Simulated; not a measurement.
The calculation used DFT PBE, scalar-relativistic, plane waves, PAW. Cutoff 420 eV, Γ-centred meshes of about 0.25 Å⁻¹ or finer for metals and 0.3 Å⁻¹ for insulators (2π included), Gaussian smearing. No spin polarisation.

Temperature and zero-point effects are left out.

Compare these two cells of TaAl₅B, each relaxed at this level.

1.

```yaml
crystal:
  lattice:
    - [3.19663, 0.00000, 0.00000]
    - [0.00000, 3.19663, 0.00000]
    - [0.00000, 0.00000, 10.72892]
  atoms:
    - { symbol: Ta, position: [0.00000, 0.00000, 0.00000] }
    - { symbol: Al, position: [0.50000, 0.50000, 0.80483] }
    - { symbol: Al, position: [0.50000, 0.50000, 0.19517] }
    - { symbol: Al, position: [0.00000, 0.00000, 0.65747] }
    - { symbol: Al, position: [0.00000, 0.00000, 0.34253] }
    - { symbol: Al, position: [0.50000, 0.50000, 0.50000] }
    - { symbol: B, position: [0.50000, 0.50000, 0.00000] }
```

2.

```yaml
crystal:
  lattice:
    - [2.97287, 0.00000, 0.00000]
    - [-1.48644, 2.57458, 0.00000]
    - [0.00000, 0.00000, 28.34609]
  atoms:
    - { symbol: Ta, position: [0.00000, 0.00000, 0.43951] }
    - { symbol: Ta, position: [0.00000, 0.00000, 0.56049] }
    - { symbol: Al, position: [0.66667, 0.33333, 0.27945] }
    - { symbol: Al, position: [0.00000, 0.00000, 0.20078] }
    - { symbol: Al, position: [0.33333, 0.66667, 0.12049] }
    - { symbol: Al, position: [0.66667, 0.33333, 0.04042] }
    - { symbol: Al, position: [0.33333, 0.66667, 0.95958] }
    - { symbol: Al, position: [0.66667, 0.33333, 0.64003] }
    - { symbol: Al, position: [0.33333, 0.66667, 0.35997] }
    - { symbol: Al, position: [0.00000, 0.00000, 0.79922] }
    - { symbol: Al, position: [0.66667, 0.33333, 0.87951] }
    - { symbol: Al, position: [0.33333, 0.66667, 0.72055] }
    - { symbol: B, position: [0.33333, 0.66667, 0.50009] }
    - { symbol: B, position: [0.66667, 0.33333, 0.49991] }
```

**Question.** Which would you expect to be lower, and how large is the difference?

**Answer.** Cell 2 is lower, by 186 meV/atom. Cell 1 has space group P4/mmm (No. 123), 15.7 Å³/atom and no gap on its mesh; cell 2 has space group P-3m1 (No. 164), 15.5 Å³/atom and no gap. Counting Al or Ta atoms around B (for each partner element, those within 1.25 times its shortest distance or 1.15 times the sum of covalent radii, where it is the nearest in units of that sum or under 1.3; a plus sign parts groups by distance over the sum of covalent radii), cell 1 has B 4+2 and cell 2 has B 6. Cell 2 holds B–B nets (shortest 1.72 Å); in cell 1 the shortest B–B distance is 3.20 Å. Both come from trial cells of a structure search.

These runs have no spin–orbit coupling, which can matter for Ta. With atoms moved at random, cell 2 came back. Cell 1 had no clear such test and can be a saddle point.

Wall-clock times, where recorded: PBE cell relaxation (2 runs, 7 to 14 atoms), 45 to 85 s each on one thread; PBE phonon run, 5.4 min on 3 threads. They ran on Intel Xeon Platinum 8488C (Sapphire Rapids). Launch command of the longest: `dft run input.yaml --threads 3 --pin off --max-ram 7680MiB --backend cpu --events-out ev --progress --plain --runs-dir out`. Each time covers all that its run computed. The hosts were shared with other jobs. The program was a development build.
